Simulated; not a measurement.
Cu Kα1 powder pattern (kinematic, no thermal factors).
2θ (°) (relative intensity): 37.09 (100), 42.98 (43), 43.32 (21), 62.41 (13), 62.67 (26), 74.88 (25), 75.36 (12), 79.00 (13)

The pattern is computed from a structure relaxed with the program, DFT PBE, scalar-relativistic, plane waves, PAW. No spin polarisation. Its elements are Mo, N.

Q: Give the structure.

A: Mo₂N.
Space group P4/mmm (No. 123). a = 2.974 Å, b = 2.974 Å, c = 4.174 Å, α = 90.00°, β = 90.00°, γ = 90.00°
| atom | site | symmetry | x | y | z |
| --- | --- | --- | --- | --- | --- |
| Mo | 1a | 4/mmm | 0.0000 | 0.0000 | 0.0000 |
| Mo | 1d | 4/mmm | 0.5000 | 0.5000 | 0.5000 |
| N | 1c | 4/mmm | 0.5000 | 0.5000 | 0.0000 |

A pattern alone doesn't exclude other cells with like lines; this is the one computed.

The structure comes from a generated guess; another structure or a mixture of phases may lie lower.

Wall times with 3 atoms in the input, where recorded: PBE cell relaxation, 26 s; PBE single point, 45 s. They ran on one thread of Arm Neoverse V2. Each time covers all that its run computed. The hosts were shared, and the program was a development build.
